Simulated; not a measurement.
What a trial cell of BaSn relaxes into

Theory: DFT PBE, scalar-relativistic, plane waves, PAW. Cutoff 420 eV, Γ-centred k mesh, Gaussian smearing, no spin polarisation in the final step.

BaSn was placed on the wurtzite structure type (P6_3mc, No. 186), with Ba in place of Zn, Sn in place of O, at a guessed volume.

```xyz
4
Lattice="4.8864 0.0000 0.0000 -2.4432 4.2318 0.0000 0.0000 0.0000 7.8254" Properties=species:S:1:pos:R:3 pbc="T T T"
Ba    0.0000    2.8212    0.0000
Ba    2.4432    1.4106    3.9127
Sn    0.0000    2.8212    2.9901
Sn    2.4432    1.4106    6.9028
```

Cell and atoms relax at zero pressure; the relaxation can't lower the symmetry of the start. After a coarse first stage the cell is made exact in the group found at 0.06 Å.

Formation energies are uncorrected and refer to the elements' standard structures at the same level.

Q: Which crystal results?

A: It ends in P6_3/mmc (No. 194). Conventional cell: a = 6.179 Å, c = 7.040 Å. Ba is coordinated by 5 Sn at 3.52–3.57 Å; around Sn lie 5 Ba at 3.52–3.57 Å.

Space group P6_3/mmc (No. 194). a = 6.179 Å, b = 6.179 Å, c = 7.040 Å, α = 90.00°, β = 90.00°, γ = 120.00°
```tsv
atom	site	symmetry	x	y	z
Ba	2d	-6m2	0.3333	0.6667	0.7500
Sn	2c	-6m2	0.3333	0.6667	0.2500
```

Q: What are its volume, energy, density and gap?

A: The volume per atom is 58.21 Å³, the density is 3.65 g/cm³ and the energy over the elements is 0.05 eV/atom. The gap on the 12×12×8 mesh is 0 eV (a metal).

The final run used a 12×12×8 mesh on its 4-atom cell and 0.10 eV smearing. The k mesh leaves about 4 meV/atom of noise in metals. A structure relaxed within its symmetry needn't be a true minimum. The steps took about 4 core-minutes in all.